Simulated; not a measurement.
All numbers below come from DFT PBE, scalar-relativistic, plane waves, PAW. All cells share a 420 eV cutoff and Γ-centred k meshes spaced about 0.3 Å⁻¹ or finer (0.25 for metals, 2π included). No spin polarisation in the final relaxations.

These are static total energies at zero pressure. All come from trial cells, and lower structures may exist.

Task: Order these relaxed structures of Sn6Ge by energy, lowest first, with the energy over the lowest of them.
A. Space group P4/mmm (No. 123), tetragonal, a = 4.729 Å, c = 8.772 Å. Around Sn on a site of symmetry 2mm lie 2 Ge at 3.03 Å, 8 Sn at 3.34–3.44 Å and 1 Sn at 3.79 Å; Sn on a site of symmetry 4/mmm is surrounded by 12 Sn at 3.34–3.44 Å; Sn on a second site of symmetry 4/mmm is surrounded by 12 Sn at 3.34–3.44 Å; Ge is surrounded by 8 Sn at 3.03 Å.
B. Space group P-31m (No. 162), trigonal, a = 6.128 Å, c = 6.117 Å. Around Sn lie 1 Ge at 2.84 Å, 1 Sn at 3.09 Å and 6 Sn at 3.38–3.44 Å; Ge is surrounded by 6 Sn at 2.84 Å.
C. Space group P6/m (No. 175), hexagonal, a = 8.493 Å, c = 3.053 Å. Sn has 7 Sn at 3.05–3.37 Å and 1 Ge at 3.13 Å; Ge has 2 Ge at 3.05 Å and 6 Sn at 3.13 Å.
D. Space group R-3 (No. 148), trigonal, a = 12.211 Å, c = 11.295 Å. Sn on its first site is surrounded by 1 Ge at 2.73 Å and 3 Sn at 2.88 Å; around Sn on its second site lie 4 Sn at 2.86–2.88 Å; around Ge lie 1 Ge at 2.54 Å and 3 Sn at 2.73 Å.

Result: D (0 meV/atom), C (74 meV/atom), A (92 meV/atom), B (130 meV/atom). Forms: D Sn and Ge ordered on diamond sites, R-3; C P6/m; A P4/mmm; B P-31m. Counting Sn atoms around Ge (those within 1.25 times the shortest such distance or 1.15 times the sum of covalent radii, 1.27 where that leaves under three; the shortest distance is added where it exceeds 1.18 times the sum of covalent radii): D has Ge 3; C has Ge 6 from 3.1 Å; A has Ge 8; B has Ge 6.

Cells relaxed within their symmetry can be saddle points. Some structure types and database cells were kept out of the candidates from the start, so a known form may be missing.

Time and hardware: 8 of the runs behind this (PBE cell relaxation; inputs of 7 to 14 atoms) took 29 s to 4.2 min of wall time each (median 93 s), on 1 to 4 threads of Arm Neoverse V2. Launch command of the longest: `dft run input.yaml --threads 1 --pin off --max-ram 2560MiB --backend cpu --events-out ev --progress --plain --runs-dir out`. The hosts were shared with other jobs. The program was a development build.
